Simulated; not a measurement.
All numbers below come from an electronic-structure code, DFT PBE, scalar-relativistic, plane waves, PAW. Several structures of BiSb3O were relaxed, and the powder pattern of one of them was computed from 10° to 70° in 2θ (λ = 1.5406 Å; lines under 1 % are left out).

Cu Kα1 powder pattern (kinematic, no thermal factors).
2θ (°) (relative intensity): 15.74 (15), 21.04 (77), 26.39 (4), 27.44 (4), 31.79 (94), 34.83 (2), 38.44 (100), 42.48 (3), 42.84 (14), 45.91 (2), 47.87 (2), 51.63 (2), 54.32 (41), 56.63 (18), 59.17 (1), 61.10 (26), 61.92 (2), 66.42 (11), 66.44 (3)

Problem. Which structure gives it?
A.

Space group P6/mmm (No. 191). a = 6.496 Å, b = 6.496 Å, c = 4.218 Å, α = 90.00°, β = 90.00°, γ = 120.00°
```json
{"atom": "Sb", "site": "3g", "symmetry": "mmm", "x": "0.5000", "y": "0.0000", "z": "0.5000"}
{"atom": "Bi", "site": "1b", "symmetry": "6/mmm", "x": "0.0000", "y": "0.0000", "z": "0.5000"}
{"atom": "O", "site": "1a", "symmetry": "6/mmm", "x": "0.0000", "y": "0.0000", "z": "0.0000"}
```

B.

Space group R3m:H (No. 160). a = 6.954 Å, b = 6.954 Å, c = 9.085 Å, α = 90.00°, β = 90.00°, γ = 120.00°
```tsv
atom	site	symmetry	x	y	z
Sb	9b	.m	0.4865	0.5135	0.0587
Bi	3a	3m	0.3333	0.6667	0.6485
O	3a	3m	0.3333	0.6667	0.2073
```

C.

Space group I-4m2 (No. 119). a = 6.321 Å, b = 6.321 Å, c = 7.114 Å, α = 90.00°, β = 90.00°, γ = 90.00°
```csv
atom,site,symmetry,x,y,z
Sb,4f,2mm.,0.0000,0.5000,0.0246
Sb,2b,-4m2,0.0000,0.0000,0.5000
Bi,2a,-4m2,0.0000,0.0000,0.0000
O,2d,-4m2,0.5000,0.0000,0.2500
```

D.

Space group Pm-3m (No. 221). a = 4.921 Å, b = 4.921 Å, c = 4.921 Å, α = 90.00°, β = 90.00°, γ = 90.00°
```csv
atom,site,symmetry,x,y,z
Sb,3c,4/mm.m,0.5000,0.5000,0.0000
Bi,1a,m-3m,0.0000,0.0000,0.0000
O,1b,m-3m,0.5000,0.5000,0.5000
```

Solution. A. Its strongest line, at 2θ = 38.44°, has d = λ/(2 sin θ) = 2.340 Å and is the (2 0 1) reflection of the conventional P6/mmm cell with a = 6.496 Å, c = 4.218 Å. The others have their strongest lines at 31.3° (B); 28.2° (C); 31.5° (D).

The cells needn't be stable.
